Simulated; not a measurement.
Method: DFT PBE, scalar-relativistic, plane waves, PAW. All cells share a 420 eV cutoff and Γ-centred k meshes spaced at most about 0.3 Å⁻¹ (about 0.25 or finer for metals, 2π included). Spin is collinear in cells that carry moments; the others ran without spin or lost their moments.

All energies are static (0 K, no zero-point motion).

Two forms of Mg2TiN2 were relaxed alike.

A. (parallel moments up to 1.6 μB)

Space group I4/mmm (No. 139). a = 3.488 Å, b = 3.488 Å, c = 10.345 Å, α = 90.00°, β = 90.00°, γ = 90.00°
| atom | site | symmetry | x | y | z |
| --- | --- | --- | --- | --- | --- |
| Mg | 4d | -4m2 | 0.0000 | 0.5000 | 0.2500 |
| Ti | 2a | 4/mmm | 0.0000 | 0.0000 | 0.0000 |
| N | 4e | 4mm | 0.0000 | 0.0000 | 0.3611 |

B. (no moments)

Space group P-3m1 (No. 164). a = 3.908 Å, b = 3.908 Å, c = 5.355 Å, α = 90.00°, β = 90.00°, γ = 120.00°
```json
{"atom": "Mg", "site": "2d", "symmetry": "3m.", "x": "0.3333", "y": "0.6667", "z": "0.7812"}
{"atom": "Ti", "site": "1b", "symmetry": "-3m.", "x": "0.0000", "y": "0.0000", "z": "0.5000"}
{"atom": "N", "site": "2c", "symmetry": "3m.", "x": "0.0000", "y": "0.0000", "z": "0.8674"}
```

Question: Which form is favoured at zero pressure, and by what margin per atom?

Answer: B is lower, by 147 meV/atom. A has the ThCr2Si2 type, space group I4/mmm (No. 139), 12.6 Å³/atom and no gap on its mesh; B has space group P-3m1 (No. 164), 14.2 Å³/atom and no gap. Counting N atoms around Mg and Ti (those within 1.25 times the shortest such distance or 1.15 times the sum of covalent radii; the shortest distance is added where it is long for a bond), A has Mg 4, Ti 8 from 2.9 Å and B has Mg 3, Ti 2. B holds N–N pairs (shortest 1.42 Å); in A the shortest N–N distance is 2.87 Å. Their magnetic states differ too. The lower one is the more open, so pressure narrows the difference. Even the lower one lies +0.03 eV/atom against the reference forms of the elements (uncorrected), a margin that errors in the energy of the gaseous reference can exceed. Both come from invented guesses. The lowest form computed isn't among them: it has space group P-3m1 (No. 164), 12.2 Å³/atom and lies 1.02 eV/atom below the best shown.

Another magnetic order may lie lower. Cells relaxed within their symmetry can be saddle points. Some types were kept out of the candidates beforehand, so the set may lack a known form.
